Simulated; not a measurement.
## Structure optimisation: potassium, simple cubic

Method: DFT, RPBE, plane waves (420 eV) with PAW, scalar-relativistic. The PAW files were generated under PBE, with cores re-solved for the functional.

k-point mesh 8×8×8, Fermi-Dirac smearing 0.1 eV, no spin polarisation. Cell and atoms relax.

Starting structure:

```
K
1.0
     4.25485    0.00000    0.00000
     0.00000    4.25485    0.00000
     0.00000    0.00000    4.25485
K
1
Cartesian
  0.0000 0.0000 0.0000
```

**Question.** What cell does the relaxation end in?

**Answer.** Pm-3m with a = 4.422 Å; 86.47 Å³ per atom against 77.03 at the start (12.3 %).

**Question.** How much energy does the relaxation gain?

**Answer.** 9.5 meV per atom.

Cost: the RPBE relaxation behind this needed 3.4 s of wall time on 2 threads of Arm Neoverse V1. The host was shared, so the time is rough. The program was a development build.
